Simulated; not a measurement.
This guess for RbSrO3 is about to be relaxed.

```yaml
crystal:
  lattice:
    - [7.22748, 0.00000, 0.00000]
    - [0.00000, 7.22748, 0.00000]
    - [0.00000, 0.00000, 5.11060]
  atoms:
    - { symbol: Rb, position: [0.00000, 0.00000, 0.50000] }
    - { symbol: Rb, position: [0.50000, 0.50000, 0.50000] }
    - { symbol: Sr, position: [0.50000, 0.00000, 0.01768] }
    - { symbol: Sr, position: [0.00000, 0.50000, 0.98232] }
    - { symbol: O, position: [0.76772, 0.76772, 0.00000] }
    - { symbol: O, position: [0.73228, 0.26772, 0.00000] }
    - { symbol: O, position: [0.50000, 0.00000, 0.50000] }
    - { symbol: O, position: [0.23228, 0.23228, 0.00000] }
    - { symbol: O, position: [0.26772, 0.73228, 0.00000] }
    - { symbol: O, position: [0.00000, 0.50000, 0.50000] }
```

All numbers below come from DFT PBE, scalar-relativistic, plane waves, PAW. Cutoff 420 eV, Gaussian smearing, Γ-centred meshes. Cell and atoms relax first on a coarse mesh and then on a finer one. In between, the cell is made exact in the group found at 0.06 Å. In metals the finer mesh still leaves noise of several meV/atom or more. The steps can't lower the symmetry of their start. Collinear spin is switched on along the way, since trial moments persisted in a coarse test.

A guess keeps its type if space group and coordination stay and the shape of the cell changes little (axis ratios within about 15 %, angles within 6°); the volume may change.

Question: Does it keep its structure type, or change into something else?

Answer: It doesn't keep its type. The symmetry goes from P42_12 (No. 90) to P4/mbm (No. 127). The volume per atom shrinks by 27.7 %, from 26.7 to 19.3 Å³. The shortest distance goes from 2.46 Å (Sr–O) to 1.43 Å (O–O). Counting neighbours within 15 % of an atom's shortest distance, the start has O 2, Rb 12, Sr 6 and the end O 1/6, Rb 8, Sr 6. In detail, at the end Rb is surrounded by 4 O at 2.77 Å, 4 O at 3.00 Å and 8 Sr at 4.02 Å; Sr has 6 O at 2.55–2.68 Å, 4 O at 3.54 Å and 8 Rb at 4.02 Å; O on a site of symmetry m2m has 1 O at 1.43 Å, 2 Sr at 2.55 Å and 2 Rb at 2.77 Å; 1 more site not described.

```xyz
10
Lattice="6.0042 0.0000 0.0000 0.0000 6.0042 0.0000 0.0000 0.0000 5.3540" Properties=species:S:1:pos:R:3 pbc="T T T"
Rb    0.0000    3.0021    2.6770
Rb    3.0021    0.0000    2.6770
Sr    3.0021    3.0021    0.0000
Sr    0.0000    0.0000    0.0000
O     5.4982    2.4961    0.0000
O     3.5082    5.4982    0.0000
O     0.5060    3.5082    0.0000
O     2.4961    0.5060    0.0000
O     3.0021    3.0021    2.6770
O     0.0000    0.0000    2.6770
```

The last run used collinear spin, a 6×6×8 mesh (in the run's order of axes) for its 10-atom cell and Gaussian smearing of 0.10 eV. Another magnetic order may lie lower. Symmetry constrained the relaxation, so the result can be a saddle point.

In counts of neighbours, a slash parts the counts of unlike sites.

Wall times with 10 atoms in the input, where recorded: PBE single point, 66 s; PBE cell relaxation (2 runs), 4.9 to 14 min each. They ran on one thread of Arm Neoverse V2. Launch command: `dft run input.yaml --threads 1 --pin off --max-ram 2560MiB --backend cpu --events-out ev --progress --plain --runs-dir out`. The times give a sense of scale, and aren't a controlled comparison. The hosts were shared, so the times are rough. The program was a development build.
